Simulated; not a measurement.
# Formation energy of Ra₂NCl (space group R-3m, from a cell of Ba2NCl)

Method: PBEsol, scalar-relativistic; no spin polarisation; PAW, 600 eV, 10×10×10 k-mesh, Gaussian smearing of 0.05 eV; PAW files: the program's generated set soft_2.

The structure was built from a prototype; whether the compound forms in it isn't claimed.

Symmetry: R-3m, No. 166, trigonal system. Conventional cell: a = 4.164 Å, b = 4.164 Å, c = 23.493 Å, α = 90.00°, β = 90.00°, γ = 120.00°. Ra (site symmetry 3m) is surrounded by 3 N at 2.85 Å. Around Cl (site symmetry -3m) lie 6 Ra at 3.39 Å. N (site symmetry -3m) has 6 Ra at 2.85 Å as nearest neighbours. (Neighbours are counted to 15 % beyond the shortest distance.)

The elements were computed in their standard states (gases as isolated molecules) with the same datasets, cutoff and functional (metals past bismuth relaxed, though not below 94.5 % of their measured volumes, the rest of the way estimated from pressure and bulk modulus). Absolute energies hang on the potentials; compare differences alone.

Energy of the relaxed cell (4 atoms, smearing extrapolated to zero): -31814.850 eV. Elements, in eV/atom: Ra -15185.392, Cl -1060.712, N -378.478.

Task: What is the formation energy?

Result: [-31814.850 − (2 × -15185.392 + 1 × -1060.712 + 1 × -378.478)] / 4 = -1.22 eV/atom, or -118 kJ per mole of atoms.

The value is for 0 K, without zero-point energy and without any correction for the binding of gas molecules. Uncorrected semilocal values for oxides, chalcogenides and halides often miss by tenths of an eV an atom. The functional's error in the binding of N₂ enters directly. A negative value shows stability against the elements alone, not against other compounds or structures.

Formal charges Ra²⁺, Cl⁻, N³⁻ balance and leave closed shells on every ion, so a band insulator is expected, and the gap is 0.76 eV.

Semilocal functionals underestimate band gaps, commonly by a third or more. For elements this heavy, spin–orbit coupling would shift levels and gaps; it isn't included here.

The PBEsol single point behind this (4 atoms in its input) needed 78 s on 4 threads (processor not recorded). The program was a development build.
